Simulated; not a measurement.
## Trial structures of LiGaI2: starts and ends

The calculation used an electronic-structure code, DFT PBE, scalar-relativistic, plane waves, PAW. Settings: cutoff 420 eV, Γ-centred meshes spaced at most about 0.3 Å⁻¹, and about 0.25 Å⁻¹ or finer for metals (2π included), Gaussian smearing. No spin polarisation in the final relaxations.

Each guess was relaxed in cell and atoms at zero pressure, within the symmetry of its start. These are static total energies at zero pressure. Coordination counts I atoms around Ga and Li (those within 1.25 times the shortest such distance or 1.15 times the sum of covalent radii; the shortest distance is added where it is long for a bond).

```csv
guess,made from,start group,V start (Å³/atom),end group,V end (Å³/atom),coordination at the end,gap on mesh (eV),E over the lowest end (meV/atom)
1,random cell,P4mm,30.4,P4mm,43.0,"Li 4, Ga 4 from 3.2 Å",0.21,305
2,random cell,I4/mmm,34.0,?,?,?,?,?
3,TlCdS2 type,P-3m1,24.4,P-3m1,32.2,"Li 6, Ga 6 from 3.3 Å",2.26,6
4,TaInSe2 type,P-6m2,29.3,P-6m2,41.4,"Li 6 from 3.2 Å, Ga 2",0,297
5,CsTbS2 type,R-3m,28.2,R-3m,32.1,"Li 6, Ga 6 from 3.3 Å",2.07,0
6,ZrTi2O type,Cmmm,32.8,Cmmm,45.3,"Li 8 from 4.1 Å, Ga 4",0,569
```

Guess 2 as it starts:

```
Li Ga I
1.0
    -2.70583    2.70583    4.64489
     2.70583   -2.70583    4.64489
     2.70583    2.70583   -4.64489
Li Ga I
1 1 2
Direct
  0.50000 0.50000 0.00000
  0.00000 0.00000 0.00000
  0.23700 0.23700 0.00000
  0.76300 0.76300 0.00000
```

Problem. Fill in the missing row: what does this guess relax into, and where does it rank?

Solution. It ends in space group I4/mmm (No. 139), with a = 8.466 Å, c = 11.127 Å, 99.7 Å³/atom and a gap of 2.93 eV. It lies 0.33 eV/atom over the lowest end, above guess 1 and below guess 6. Counting I atoms around Ga and Li, this end has Li 2, Ga 2 and the lowest (guess 5) has Li 6, Ga 6 from 3.3 Å.

```cif
data_structure
_symmetry_space_group_name_H-M 'I4/mmm'
_symmetry_Int_Tables_number 139
_cell_length_a 8.4659
_cell_length_b 8.4659
_cell_length_c 11.1269
_cell_angle_alpha 90.000
_cell_angle_beta 90.000
_cell_angle_gamma 90.000
_cell_volume 797.47
loop_
_atom_site_label
_atom_site_type_symbol
_atom_site_symmetry_multiplicity
_atom_site_Wyckoff_symbol
_atom_site_fract_x
_atom_site_fract_y
_atom_site_fract_z
_atom_site_occupancy
Li1 Li 2 b 0.00000 0.00000 0.50000 1
Ga1 Ga 2 a 0.00000 0.00000 0.00000 1
I1 I 4 e 0.00000 0.00000 0.26985 1
```

Energies over the elements count from the elements' standard structures at the same level, with no fitted energy shifts.

Problem. Is the lowest end bound against the elements?

Solution. Yes: its formation energy is −0.764 eV/atom. It lies below the elements, which doesn't yet make it stable against other compounds or structures.

The k mesh leaves some 4 meV/atom of noise in the energy of each metallic cell. Weakly bound directions are ill-defined at this level, which has no dispersion term (I4/mmm, Cmmm), and this can change margins and order among such cells. Spin–orbit coupling, which can matter for I, is left out. Kohn–Sham gaps at this level usually fall short of measured ones. The missing spin–orbit coupling can work the other way here. A magnetic state wasn't ruled out in cells without spin, among them Cmmm. The reference form of I is held partly by dispersion forces, which this level lacks. With atoms moved at random, R-3m came back. Other cells relaxed within their symmetry can be saddle points. A lower structure may well exist outside this small set. Some candidate types were left out of the draw beforehand, so a known form may be missing.

Run times: 6 of the runs behind this (PBE cell relaxation; inputs of 4 atoms) took 20 s to 5.4 min of wall time each (median 62 s), on one thread of Intel Xeon 6975P-C (Granite Rapids). Launch command: `dft run input.yaml --threads 1 --pin off --max-ram 2560MiB --backend cpu --events-out ev --progress --plain --runs-dir out`. The hosts were shared, so the times are rough. The program was a development build.
